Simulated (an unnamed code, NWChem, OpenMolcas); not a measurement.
Correcting a cheap level on O-containing molecules

The atomisation enthalpy at 298 K in kJ/mol of 6 O-containing molecules: x at BHLYP/cc-pVDZ, y from tabulated heats of molecules and atoms (Active Thermochemical Tables, CRC Handbook of Chemistry and Physics). Shapes, held fixed at every level: PBE0-D4/def2-TZVP. Flexible molecules stand in one conformer, not always the lowest. Computed values hold a harmonic thermal term (PBE0-D4/def2-TZVP) and the atoms' spin-orbit lowering. Programs: unnamed code, NWChem 7.3.0, OpenMolcas 26.06. A level may come from different programs for different species; with the same settings they agree closely.

```
                 molecule  x (kJ/mol)  y (kJ/mol)
          C2H6O (ethanol)        3059        3226
    C3H6O (allyl alcohol)        3621           ?
  C3H6O (propionaldehyde)        3691        3893
          C3H6O (acetone)        3725        3924
       C3H8O (1-propanol)        4187        4399
C3H8O2 (dimethoxymethane)        4483        4742
```

Problem. Fit y = c + s·x to the known rows and predict y for C3H6O (allyl alcohol).

Solution. 
1. Means of the 5 rows: x = 3829.00, y = 4036.8.
2. Σ(Δx)² = 1178640, Σ(Δx·Δy) = 1246760, so the slope is 1246760/1178640 = 1.0578.
3. Intercept: 4036.8 − (1.0578) × 3829.00 = -13.5. The largest residual of the fit is 16.
4. C3H6O (allyl alcohol): -13.5 + 1.0578 × 3621 = 3817 kJ/mol.

The tabulated heats give 3832 kJ/mol, so the prediction is off by -15 kJ/mol, within the largest residual. Uncorrected, BHLYP/cc-pVDZ misses C3H6O (allyl alcohol) by -211 kJ/mol, and the other rows by 208 on average. The line removes about 90 % of this miss. Left out in turn, the other rows are missed by 15 kJ/mol on average, so much of the error is systematic among these molecules.

Run times, for example: PBE0-D4/def2-TZVP vibrational analysis in the unnamed code (4 runs, 9 to 13 atoms), 63 s to 2.4 min each on 2 to 4 threads. Some hosts were shared, so the times are rough. The unnamed code was a development build.
